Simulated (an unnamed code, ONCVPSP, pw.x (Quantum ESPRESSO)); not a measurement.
# From atom to crystal: ONCV potential for Ge (Z = 32)

```
Element                 : germanium (Ge)
Generator               : ONCVPSP 4.0.1.1 (patched build)
Type                    : optimised norm-conserving Vanderbilt (ONCV)
Functional              : PBEsol
Relativity              : scalar-relativistic
Frozen core             : [Ar] 3d10
Valence charge          : 4
Reference configuration : 4s2 4p2
Partial waves           : 4s: rc 1.70 bohr, ncon 4, nbas 8, qcut 4.6 1/bohr, 2 projectors, debl 2.4 Ha; 4p: rc 2.40 bohr, ncon 4, nbas 8, qcut 4.5 1/bohr, 1 projector; d scattering state at 0.23 Ha: rc 2.50 bohr, ncon 4, nbas 8, qcut 3.6 1/bohr, 2 projectors, debl 2 Ha
Local potential         : polynomial inside 1.40 bohr (lpopt 5, dvloc0 6 Ha)
Core correction         : Teter function, fcfact 2.75, rcfact 1.65
```

Crystal test: diamond Ge in pw.x 7.5, no spin, 8³ k-points, Fermi–Dirac smearing 0.01 Ry, cutoffs 50/200 Ry. The reference is all-electron LAPW (unnamed code) with the same functional, mesh and smearing; V0 and B0 come from Birch–Murnaghan fits to the pressures at five volumes. Errors are pseudo minus all-electron; Δ is the rms difference of the E(V) curves that follow from these fits, minima aligned, over ±6 % about the mean V0. Mesh and smearing are coarse, so the numbers serve the comparison and aren't converged zero-temperature values; the lattice is a test structure that the element need not adopt.

All-electron: a0 = 5.678 Å (V0 = 22.88 Å³/atom), B0 = 65.5 GPa.

Question: How far does the potential miss the all-electron equation of state?

Answer: mean pressure error (GPa): +0.58; a0 (Å): 5.694; a0 error (%): +0.28; B0 error (%): +3.8; Δ (meV/atom): 2.9. The largest radius (2.50 bohr) exceeds half the bond length (2.32 bohr), so the spheres overlap, which is one possible source of error among others.

```
V (Å³/atom)  P all-electron (GPa)  P pseudo (GPa)
     21.728                  3.83            4.68
     22.300                  1.79            2.50
     22.872                  0.03            0.61
     23.444                 -1.49           -1.04
     24.016                 -2.83           -2.49
```

Question: At the middle volume, how do free energy and pressure move when the wave cutoff is lowered (ecutrho kept at four times it)?

Answer:

```tsv
cutoff (Ry)	shift of F (meV/atom)	shift of P (GPa)
22	+5.5	-0.18
30	+2.6	-0.02
40	+0.4	-0.01
```

The run at the middle volume (29 k-points, 7 iterations) took about 5 s on one core of a shared host (Intel(R) Xeon(R) 6975P-C, 192 threads, 378 GiB, load 95).
